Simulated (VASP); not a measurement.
# Ir (Im-3m) in VASP: single point with PBE

Aim: the single point of Ir with PBE.

All numbers are computed with VASP 6.6.1; they aren't measurements. Logs are shortened: lines on timing, memory, paths and dates and some standing lists are left out, and cuts for length are marked.

### 1 The undisturbed crystal

It takes space group Im-3m (No. 229, cubic). Conventional cell: a = 3.111 Å, b = 3.111 Å, c = 3.111 Å, α = 90.00°, β = 90.00°, γ = 90.00°. Ir (site symmetry m-3m) has 8 Ir at 2.69 Å as nearest neighbours.

This isn't the form of Ir at room conditions, which is fcc.

### 2 Single point, PBE (volume scaled by 1.06)

Input file INCAR:

```
  ALGO = Normal
  EDIFF = 1E-6
  ENCUT = 520
  GGA = PE
  ISIF = 2
  ISMEAR = -1
  LASPH = T
  LCHARG = F
  LREAL = F
  LWAVE = F
  NBANDS = 10
  NELM = 60
  PREC = Accurate
  SIGMA = 0.08
```

Input file KPOINTS:

```
k-points
0
Gamma
  19 19 19
```

Input file POSCAR:

```
Ir
1.0
   -1.5860357064      1.5860357064      1.5860357064
    1.5860357064     -1.5860357064      1.5860357064
    1.5860357064      1.5860357064     -1.5860357064
Ir
1
Direct
    0.0000000000      0.0000000000      0.0000000000
```

Potentials or basis: VASP PAW PBE potentials, release 64 (Ir).

On the command line:

```console
cat potpaw_PBE.64/Ir/POTCAR > POTCAR
mpirun -np 1 vasp_std > vasp.out
```

OUTCAR:

```text
EDIFF = 1E-6
   ENCUT = 520
   GGA = PE
   ISIF = 2
   ISMEAR = -1
   LASPH = T
   LREAL = F
   NELM = 60
   PREC = Accurate

 ion  position               nearest neighbor table
   1  0.000  0.000  0.000-

  LATTYP: Found a body centered cubic cell.
 ALAT       =     3.1720714128

  Lattice vectors:

 A1 = (  -1.5860357064,   1.5860357064,   1.5860357064)
 A2 = (   1.5860357064,  -1.5860357064,   1.5860357064)
 A3 = (   1.5860357064,   1.5860357064,  -1.5860357064)

Analysis of symmetry for initial positions (statically):
=====================================================================
 Subroutine PRICEL returns:
 Original cell was already a primitive cell.

 Routine SETGRP: Setting up the symmetry group for a
 body centered cubic supercell.

 Subroutine GETGRP returns: Found 48 space group operations
 (whereof 48 operations were pure point group operations)
 out of a pool of 48 trial point group operations.

The static configuration has the point symmetry O_h .

Analysis of symmetry for dynamics (positions and initial velocities):
=====================================================================
 Subroutine PRICEL returns:
 Original cell was already a primitive cell.

 Routine SETGRP: Setting up the symmetry group for a
 body centered cubic supercell.

 Subroutine GETGRP returns: Found 48 space group operations
 (whereof 48 operations were pure point group operations)
 out of a pool of 48 trial point group operations.

The dynamic configuration has the point symmetry O_h .

 Subroutine INISYM returns: Found 48 space group operations
 (whereof 48 operations are pure point group operations),
 and found     1 'primitive' translations

----------------------------------------------------------------------------------------

                                     Primitive cell

  volume of cell :      15.9588

  direct lattice vectors                    reciprocal lattice vectors
    -1.586035706  1.586035706  1.586035706     0.000000000  0.315251415  0.315251415
     1.586035706 -1.586035706  1.586035706     0.315251415  0.000000000  0.315251415
     1.586035706  1.586035706 -1.586035706     0.315251415  0.315251415  0.000000000

  length of vectors
     2.747094426  2.747094426  2.747094426     0.445832826  0.445832826  0.445832826

  position of ions in fractional coordinates (direct lattice)
     0.000000000  0.000000000  0.000000000

  ion indices of the primitive-cell ions
   primitive index   ion index
                 1           1

----------------------------------------------------------------------------------------

 KPOINTS: k-points

Automatic generation of k-mesh.
 Grid dimensions read from file:
 generate k-points for:   19   19   19

 Generating k-lattice:

  Cartesian coordinates                     Fractional coordinates (reciprocal lattice)
     0.000000000  0.016592180  0.016592180     0.052631579  0.000000000  0.000000000
     0.016592180  0.000000000  0.016592180     0.000000000  0.052631579  0.000000000
     0.016592180  0.016592180  0.000000000     0.000000000  0.000000000  0.052631579

  Length of vectors
     0.023464886  0.023464886  0.023464886

  Shift w.r.t. Gamma in fractional coordinates (k-lattice)
     0.000000000  0.000000000  0.000000000

 Subroutine IBZKPT returns following result:
 ===========================================

 Found    220 irreducible k-points:

 Following reciprocal coordinates:
            Coordinates               Weight
  0.000000  0.000000  0.000000      1.000000
  0.052632  0.000000  0.000000     12.000000
  0.105263  0.000000  0.000000     12.000000
  0.157895  0.000000  0.000000     12.000000
  0.210526  0.000000  0.000000     12.000000
  0.263158  0.000000  0.000000     12.000000
[... 16 lines left out ...]
  0.263158  0.105263 -0.000000     48.000000
  0.315789  0.105263  0.000000     48.000000
 [... further k-points ...]
   k-points           NKPTS =    220   k-points in BZ     NKDIM =    220   number of bands    NBANDS=     10
   number of dos      NEDOS =    301   number of ions     NIONS =      1
   total plane-waves  NPLWV =   8000
   dimension x,y,z NGX =    20 NGY =   20 NGZ =   20
   dimension x,y,z NGXF=    40 NGYF=   40 NGZF=   40
   ions per type =               1
   NGX,Y,Z   is equivalent  to a cutoff of  12.10, 12.10, 12.10 a.u.
   NGXF,Y,Z  is equivalent  to a cutoff of  24.21, 24.21, 24.21 a.u.
 SYSTEM =  unknown system
   PREC   = accura    normal or accurate (medium, high low for compatibility)
   ISTART =      0    job   : 0-new  1-cont  2-samecut
   ICHARG =      2    charge: 1-file 2-atom 10-const
   ISPIN  =      1    spin polarized calculation?
   LNONCOLLINEAR =      F non collinear calculations
   LSORBIT =      F    spin-orbit coupling
   LASPH  =      T    aspherical Exc in radial PAW
   ENCUT  =  520.0 eV  38.22 Ry    6.18 a.u.   5.11  5.11  5.11*2*pi/ulx,y,z
   NELM   =     60;   NELMIN=  2; NELMDL= -5     # of ELM steps
   EDIFF  = 0.1E-05   stopping-criterion for ELM
   LREAL  =      F    real-space projection
   EDIFFG = 0.1E-04   stopping-criterion for IOM
   NSW    =      0    number of steps for IOM
   IBRION =     -1    ionic relax: 0-MD 1-quasi-New 2-CG
   NFREE  =      0    steps in history (QN), initial steepest desc. (CG)
   ISIF   =      2    stress and relaxation
   ISYM   =      2    0-nonsym 1-usesym 2-fastsym
   POTIM  = 0.5000    time-step for ionic-motion
   TEBEG  =    0.0;   TEEND  =   0.0 temperature during run
   PSTRESS=    0.0 pullay stress
   NELECT =       9.0000    total number of electrons
   NUPDOWN=      -1.0000    fix difference up-down
   EMIN   =  10.00;   EMAX   =-10.00  energy-range for DOS
   EFERMI =   0.00;   METHOD = LEGACY
   ISMEAR =    -1;   SIGMA  =   0.08  broadening in eV -4-tet -1-fermi 0-gaus
   EFERMI_NEDOS =   21; number of points for ismear=-14 and -15
   IALGO  =     38    algorithm
   IMIX   =      4    mixing-type and parameters
     AMIX     =   0.40;   BMIX     =  1.00
     AMIX_MAG =   1.60;   BMIX_MAG =  1.00
  volume/ion in A,a.u.               =      15.96       107.69
  Fermi-wavevector in a.u.,A,eV,Ry     =   1.352558  2.555965 24.890694  1.829414
  Thomas-Fermi vector in A             =   2.479887
   LORBIT       =      0    0 simple, 1 ext, 2 COOP (PROOUT), +10 PAW based schemes
   GGA     = PE    functional components
   LHFCALC =     F    Hartree Fock is set to
   AEXX    =    0.0000 exact exchange contribution
   IVDW    =     0    specifies the selected vdW correction
   LEPSILON=     F    determine dielectric tensor
   LRPA    =     F    only Hartree local field effects (RPA)
 non-spin polarized calculation
  energy-cutoff  :      520.00
  volume of cell :       15.96
 maximum number of plane-waves:       448
   NGX = 11   NGY = 11   NGZ = 11

 number of electron       8.9999999 magnetization

 Free energy of the ion-electron system (eV)
  ---------------------------------------------------
  ext. energy  EPLUGINS =         0.00000000
  ---------------------------------------------------
  free energy    TOTEN  =        -8.19907022 eV

  energy without entropy =       -8.14295159  energy(sigma->0) =       -8.17101090

 E-fermi :   8.2226     XC(G=0): -13.2613

 val. band max:        8.2211796679   @ k =   0.3158   0.1579   0.1053
 cond. band min:       8.2246309628   @ k =   0.2632   0.2632   0.1053
 fundamental gap:      0.0034512949
 Fermi energy:         8.2226161468

 k-point     1 :       0.0000    0.0000    0.0000
  band No.  band energies     occupation
      1      -1.4210      2.00000
      2       5.1258      2.00000
      3       5.1258      2.00000
      4       5.1258      2.00000
      5       7.7900      1.99108
      6       7.7900      1.99108
      7      25.1209      0.00000
      8      25.1209      0.00000
      9      25.1209      0.00000
     10      34.9020      0.00000

 k-point     2 :       0.0526    0.0000    0.0000
  band No.  band energies     occupation
      1      -1.3054      2.00000
      2       5.0755      2.00000
      3       5.1239      2.00000
      4       5.2238      2.00000
      5       7.7219      1.99618
      6       7.7934      1.99069
      7      25.1825      0.00000
      8      25.2429      0.00000
      9      25.2962      0.00000
     10      33.4557      0.00000

 k-point     3 :       0.1053    0.0000    0.0000
  band No.  band energies     occupation
      1      -0.9675      2.00000
      2       4.9330      2.00000
      3       5.1094      2.00000
      4       5.5142      2.00000
      5       7.5566      1.99952
      6       7.8054      1.98919
      7      25.2986      0.00000
      8      25.4778      0.00000
      9      25.8100      0.00000
     10      31.8832      0.00000

 k-point     4 :       0.1579    0.0000    0.0000
  band No.  band energies     occupation
      1      -0.4367      2.00000
      2       4.7208      2.00000
      3       5.0673      2.00000
      4       5.9853      2.00000
      5       7.3891      1.99994
      6       7.8301      1.98531
      7      25.2413      0.00000
      8      25.3671      0.00000
      9      26.6272      0.00000
     10      30.9128      0.00000

 k-point     5 :       0.2105    0.0000    0.0000
  band No.  band energies     occupation
      1       0.2235      2.00000
      2       4.4691      2.00000
      3       5.0198      2.00000
      4       6.6160      2.00000
      5       7.3100      1.99998
      6       7.8716      1.97544
      7      24.3171      0.00000
      8      24.7471      0.00000
      9      27.6938      0.00000
     10      30.7051      0.00000

 k-point     6 :       0.2632    0.0000    0.0000
  band No.  band energies     occupation
      1       0.8917      2.00000
      2       4.2089      2.00000
      3       5.0866      2.00000
      4       7.3475      1.99996
      5       7.3718      1.99995
      6       7.9311      1.94904
      7      22.4872      0.00000
      8      23.8928      0.00000
      9      28.9374      0.00000
     10      29.6586      0.00000
[... 183 lines left out ...]
 k-point    21 :       0.1579    0.1053    0.0000
  band No.  band energies     occupation
      1       0.5208      2.00000
      2       4.5079      2.00000
      3       4.7322      2.00000
      4       7.0257      2.00000
      5       7.1595      2.00000
      6       7.9932      1.89245
      7      24.2284      0.00000
      8      24.7686      0.00000
      9      27.1609      0.00000
     10      28.4526      0.00000

 k-point    22 :       0.2105    0.1053    0.0000
  band No.  band energies     occupation
      1       1.1917      2.00000
      2       4.2577      2.00000
      3       4.7348      2.00000
      4       7.1738      2.00000
      5       7.8373      1.98395
      6       8.0897      1.68095
      7      22.3732      0.00000
      8      23.9546      0.00000
      9      27.1226      0.00000
     10      28.2739      0.00000

 k-point    23 :       0.2632    0.1053   -0.0000
  band No.  band energies     occupation
      1       1.7034      2.00000
      2       4.0254      2.00000
      3       5.0048      2.00000
      4       7.3025      1.99998
      5       8.1237      1.54968
      6       8.7866      0.00173
      7      20.2960      0.00000
      8      23.0468      0.00000
      9      26.0120      0.00000
     10      29.3779      0.00000

 k-point    24 :       0.3158    0.1053    0.0000
  band No.  band energies     occupation
      1       1.9353      2.00000
      2       3.8381      2.00000
      3       5.6094      2.00000
      4       7.4806      1.99981
      5       8.2167      1.03682
      6       9.7213      0.00000
      7      18.2481      0.00000
      8      22.2498      0.00000
      9      24.9202      0.00000
     10      30.5237      0.00000

 [... further k-points ...]

------------------------ aborting loop because EDIFF is reached ----------------------------------------

  FORCE on cell =-STRESS in cart. coord.  units (eV):
  Direction    XX          YY          ZZ          XY          YZ          ZX
  --------------------------------------------------------------------------------------
  -------------------------------------------------------------------------------------
  Total       -1.5030162     -1.5030162     -1.5030162      0.0000000     -0.0000000      0.0000000
  in kB     -150.8951784   -150.8951784   -150.8951784      0.0000000     -0.0000000      0.0000000
  external PRESSURE =    -150.8951784 kB  Pullay stress =       0.0000000 kB

 VOLUME and BASIS-vectors are now :
 -----------------------------------------------------------------------------
  energy-cutoff  :      520.00
  volume of cell :       15.96
      direct lattice vectors                 reciprocal lattice vectors
    -1.586035706  1.586035706  1.586035706     0.000000000  0.315251415  0.315251415
     1.586035706 -1.586035706  1.586035706     0.315251415  0.000000000  0.315251415
     1.586035706  1.586035706 -1.586035706     0.315251415  0.315251415  0.000000000

 POSITION                                       TOTAL-FORCE (eV/Angst)
 -----------------------------------------------------------------------------------
      0.00000      0.00000      0.00000        -0.000000     -0.000000      0.000000
 -----------------------------------------------------------------------------------
    total drift:                                0.000000      0.000000      0.000000

  FREE ENERGIE OF THE ION-ELECTRON SYSTEM (eV)
  ---------------------------------------------------
  free  energy   TOTEN  =        -8.1990702170 eV

  energy  without entropy=       -8.1429515852  energy(sigma->0) =       -8.17101090
```

Run time: 18 s. Hardware: 1 thread of Intel Xeon Platinum 8259CL at 2.50GHz (Skylake/Cascade Lake), shared host; peak memory 0.15 GiB.

Results:

```yaml
Free_energy: -8.1991 eV
Pressure: -15.1 GPa
Band_gap_on_the_k_mesh: none (metal or under the smearing width)
```

Caveat: so large a pressure means that the cell lies far from this level's equilibrium, or that cutoff or potentials fall short. The run has no spin-orbit coupling, so splittings on Ir are missing.
